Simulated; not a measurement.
TiTeSe: start and end of a relaxation

Recipe of this trial structure of TiTeSe: random cell by space group and Wyckoff sites (P-6m2, No. 187). The dimensions are guesses.

start.cif

```cif
data_structure
_symmetry_space_group_name_H-M 'P-6m2'
_symmetry_Int_Tables_number 187
_cell_length_a 4.9027
_cell_length_b 4.9027
_cell_length_c 4.4042
_cell_angle_alpha 90.000
_cell_angle_beta 90.000
_cell_angle_gamma 120.000
_cell_volume 91.68
loop_
_atom_site_label
_atom_site_type_symbol
_atom_site_symmetry_multiplicity
_atom_site_Wyckoff_symbol
_atom_site_fract_x
_atom_site_fract_y
_atom_site_fract_z
_atom_site_occupancy
Ti1 Ti 1 f 0.66667 0.33333 0.50000 1
Te1 Te 1 d 0.33333 0.66667 0.50000 1
Se1 Se 1 e 0.66667 0.33333 0.00000 1
```

Method: DFT PBE, scalar-relativistic, plane waves, PAW. Cutoff 420 eV, Gaussian smearing, Γ-centred meshes. Cell and atoms relax first on a coarse mesh and then on a finer one. In between, the cell is made exact in the group found at 0.06 Å. In metals the finer mesh still leaves noise of several meV/atom or more. The steps can't lower the symmetry of their start. Collinear spin, starting moments Ti 1.0 μB.

end.cif

```cif
data_structure
_symmetry_space_group_name_H-M 'P-6m2'
_symmetry_Int_Tables_number 187
_cell_length_a 4.7260
_cell_length_b 4.7260
_cell_length_c 4.8654
_cell_angle_alpha 90.000
_cell_angle_beta 90.000
_cell_angle_gamma 120.000
_cell_volume 94.11
loop_
_atom_site_label
_atom_site_type_symbol
_atom_site_symmetry_multiplicity
_atom_site_Wyckoff_symbol
_atom_site_fract_x
_atom_site_fract_y
_atom_site_fract_z
_atom_site_occupancy
Ti1 Ti 1 f 0.66667 0.33333 0.50000 1
Te1 Te 1 d 0.33333 0.66667 0.50000 1
Se1 Se 1 e 0.66667 0.33333 0.00000 1
```

The symmetry stays P-6m2 (No. 187). The volume per atom grows by 2.6 %, from 30.6 to 31.4 Å³. The shortest distance goes from 2.20 Å (Ti–Se) to 2.43 Å (Ti–Se). The ratio c/a of the conventional cell changes by a factor of 1.15. The energy falls by about 0.24 eV/atom (the start's value is from the coarse mesh).

```json
{
 "Volume per atom": "31.37 Å³",
 "Density": "4.49 g/cm³",
 "Formation energy": "−0.48 eV/atom",
 "Gap on the 12×12×10 mesh of the 3-atom cell": "0 eV (a metal)",
 "Net moment per atom": "0.09 μB",
 "Moment by site": "Ti 0.3 μB"
}
```

The zero of energy is the elements' standard structures at the same level; no fitted shifts are applied.

The last run used collinear spin and Gaussian smearing of 0.10 eV. These runs have no spin–orbit coupling, which can matter for Te. The reference forms of Se and Te are held partly by dispersion forces, which this level lacks. The magnetic state reached may not be the lowest. A structure relaxed within its symmetry needn't be a true minimum. In all, the 3 runs took 5.5 min on 1 thread of Intel(R) Xeon(R) Platinum 8375C CPU @ 2.90GHz (Ice Lake), with other jobs on the host. Another cell of TiTeSe relaxed alike but without spin, in P4/nmm, lies 140 meV/atom lower, so this cell isn't the stable form at this level. Site moments count only spheres around the atoms; the net moment includes the space between them.
